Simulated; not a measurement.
Two states of MnPbF6

```
Mn Pb F
1.0
     2.59705    4.43472   -0.05452
    -2.45946    4.35528   -0.05285
    -2.50681    1.37033    4.45716
Mn Pb F
1 1 6
Direct
  0.99171 0.99968 0.00013
  0.49532 0.96984 0.52588
  0.22803 0.86784 0.76006
  0.89035 0.47758 0.78094
  0.64797 0.12989 0.76106
  0.79780 0.09758 0.25315
  0.11045 0.52405 0.24160
  0.38350 0.88086 0.24566
```

Single point with r2SCAN. Cutoff 500 eV, PAW datasets, 4×5×4 Γ-centred k mesh, tetrahedron filling.

State A: no moments (no spin polarisation). State B: Mn1 up (collinear spin).

Question: Which state is lower, and how do they differ?

Answer: State B is lower by 271.2 meV an atom at zero smearing.

| state | free energy (meV/atom) | largest moment in a small sphere (μB) | net moment (μB/cell) | gap on mesh (eV) | pressure (GPa) | largest force (eV/Å) |
| --- | --- | --- | --- | --- | --- | --- |
| A | 271.2 | 0.00 | 0.00 | metal | 24.1 | 6.29 |
| B | 0.0 | 3.33 | 4.50 | metal | 32.3 | 5.38 |

Origin: a cell with some sites substituted, so it need not be a known compound. Caveats: empty levels are not fully converged; semilocal functionals often miss the gap of such magnets; the k mesh is coarse if the cell is a metal; atoms or cell far from equilibrium; forces and stress under tetrahedra may miss the slope of the energy; odd electron count without spin polarisation, so a magnetic state may lie lower; the Fermi level lies in a narrow band between gaps, which spin or distortion may split.

Time and hardware: of two timed runs behind this (inputs of 8 atoms), the shorter needed 2.7 min of wall time and the longer 3.7 min, on one thread (processor not recorded). The program was a development build.
